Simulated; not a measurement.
Input

```yaml
crystal:
  lattice:
    - [0.0, 2.5930166304, 2.5930166304]
    - [2.5930166304, 0.0, 2.5930166304]
    - [2.5930166304, 2.5930166304, 0.0]
  atoms:
    - { symbol: Ni, position: [0.125, 0.125, 0.125] }
    - { symbol: Ni, position: [0.875, 0.875, 0.875] }
hamiltonian:
  xc: blyp
  pseudopotentials:
    kind: paw
    paw:
      Ni: "pseudopotentials/Ni.paw"
basis:
  ecutwfc: 420
  fft_grid_basis: typed
kpoints:
  mp_grid: { grid: [12, 12, 12], shift: [0, 0, 0] }
magnetization:
  spin_polarized: false
scf:
  occupations: { method: fermi_dirac, width: 0.1 }
  lower_state_search: "off"
output:
  stress: true
```

and its output:

```
Engine: dft, x86_64-unknown-linux-gnu
Pseudopotentials: kind: paw
Pseudopotential: Ni, paw, valence charge 18, recommended cutoff 420 eV (normal) 
Functional definition: BLYP
  parameter beta = 0.0042
  parameter a = 0.04918
  parameter b = 0.132
  parameter c = 0.2533
  parameter d = 0.349
  exchange = b88_x(beta = beta)
  correlation = lyp_c(a = a, b = b, c = c, d = d)
Crystal: 2 atoms, lattice volume = 34.870 Å³
Basis set: ecut = 420 eV, 701 PW (Γ), exchange–correlation on 50×50×50 points (8 copies of the dense FFT grid, shifted against one another)
Bands: 22, of which v1, the nominal top of the filled ones, is band 18 counted from 1 (17 counted from 0)
Symmetry: 48 space group operations
Space group: Fd-3m (ITA 227), of the structure as read, at distance tolerance 3.3e-5 Å
k-points: 72 of 1728
Non-local potential: Ni, projectors of the file, l = 0: 3, l = 1: 2, l = 2: 3, l = 3: 1
PAW form: soft (Blöchl's): semilocal exchange-correlation on the pseudo side does not see the compensation charge
PAW frozen core: Ni, regenerated for the run's functional, and the local potential with it (the file was generated under x = pbe(κ = 0.804, μ = 0.2195149727645171), c = pbe(β = 0.06672455060314922))
PAW one-centre angular grid: Ni, 590 points (default); XC on 64 Gauss nodes
Initial density: superposition of atomic densities (neutral atoms: chi_scale 0, normalization atom), corrected by the library's trained network
Initial wavefunctions: pseudopotential atomic-orbital guess
Functional: x = b88, c = lyp
SCF iter   1: F=—  HF=-11694.799917 eV  |F-HF|=—  |Δ(HF+E_count)|=         —  Δρ=2.54e-2  dr2=1.80e-1  ethr=1.77e-3  ⟨swp⟩=5.5  Hψ=6101  notcnv=0
SCF iter   2: F=—  HF=-11694.819937 eV  |F-HF|=—  |Δ(HF+E_count)|=   2.00e-2  Δρ=4.08e-2  dr2=3.01e-1  ethr=5.00e-4  ⟨swp⟩=2.0  Hψ=3121  notcnv=0
SCF iter   3: F=—  HF=-11694.775890 eV  |F-HF|=—  |Δ(HF+E_count)|=   4.40e-2  Δρ=1.24e-2  dr2=2.52e-2  ethr=5.00e-4  ⟨swp⟩=2.0  Hψ=2537  notcnv=0
SCF iter   4: F=—  HF=-11694.772800 eV  |F-HF|=—  |Δ(HF+E_count)|=   3.09e-3  Δρ=1.60e-3  dr2=4.66e-4  ethr=7.01e-5  ⟨swp⟩=2.5  Hψ=2795  notcnv=0
SCF iter   5: F=—  HF=-11694.772771 eV  |F-HF|=—  |Δ(HF+E_count)|=   2.91e-5  Δρ=4.87e-5  dr2=5.77e-7  ethr=1.29e-6  ⟨swp⟩=2.2  Hψ=2516  notcnv=0
SCF iter   6: F=—  HF=-11694.772758 eV  |F-HF|=—  |Δ(HF+E_count)|=   1.25e-5  Δρ=5.51e-6  dr2=4.90e-9  ethr=2.78e-10  ⟨swp⟩=5.0  Hψ=6713  notcnv=0
SCF iter   7: F=-11694.772758 eV  HF=-11694.772758 eV  |F-HF|=7.77e-10  |Δ(HF+E_count)|=   1.30e-8  Δρ=1.97e-6  dr2=6.99e-10  ethr=1.36e-11  ⟨swp⟩=1.6  Hψ=5074  notcnv=0
SCF 1 converged in 7 iterations: F = -11694.772758 eV  dr2 = 6.99e-10
SCF converged after 7 iterations
Free energy (F): -11694.772758 eV
Harris-Foulkes:  -11694.772758 eV  (|F-HF|=7.77e-10)
Internal energy: -11694.553896 eV  (E = F + TS)
E sigma→0 (E₀):  -11694.663327 eV
Entropy (-TS):   -0.218862 eV (-109.431 meV/atom)
Fermi energy:    9.921979 eV
--- Per-component energies (eV) ---
  E_band       = -848.171160
  E_kinetic    = 564.546452
  E_local      = -9049.988904  (includes V_loc(G=0)·N_el)
  E_nonlocal   = 1268.885453
  E_hartree    = 3818.798746
  E_xc         = -163.365543
  E_vxc        = -209.712922  (∫ρ·V_xc dr)
  E_paw        = -3287.340318  (= ΣΔE_a)
  E_vpaw       = -1059.502579  (= ΣTr[D̂ρ^β])
  E_aug_tail   = 0.000696  (compensation charges beyond the density's cutoff)
  E_ewald      = -4846.098152
  E_core_change = 0.007674  (= ΣΔE_core)
  E_smearing   = -0.218862  (= −TS)
  E_closure    = 0.000000  (closes the sum)
  Σ components = -11694.772758   (vs F -11694.772758, Δ=0.00e0)
--- Stress (GPa, compression-positive) ---
        0.006771      -0.000000      -0.000000
       -0.000000       0.006771      -0.000000
        0.000000      -0.000000       0.006771
  P = ⅓ Tr σ = 0.0068 GPa (0.068 kbar)
```

Time and hardware: the BLYP equation of state behind this (2 atoms in its input) took 3.2 s of wall time on 2 threads of AMD EPYC 7R43 (Zen 3). The host was shared, and the program was a development build.
